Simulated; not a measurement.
## Lu, fcc: geometry optimisation

The calculation used an electronic-structure code, DFT, RPBE, plane waves (420 eV) with PAW, scalar-relativistic. The PAW files were generated under PBE, with cores re-solved for the functional.

k-point mesh 11×11×11, Fermi-Dirac smearing 0.1 eV, no spin polarisation. Cell and atoms relax.

Starting structure:

```
Lu
1.0
     0.00000    2.45233    2.45233
     2.45233    0.00000    2.45233
     2.45233    2.45233    0.00000
Lu
1
Direct
  0.00000 0.00000 0.00000
```

The pressure at the start is 1.5 GPa. By how much does the volume change?

From 29.50 to 30.60 Å³ per atom, 3.7 %. The final cell has a = 4.965 Å.

How much energy does the relaxation gain?

5.1 meV per atom.

The RPBE relaxation behind this took 3.6 s on 2 threads (processor not recorded). The program was a development build.
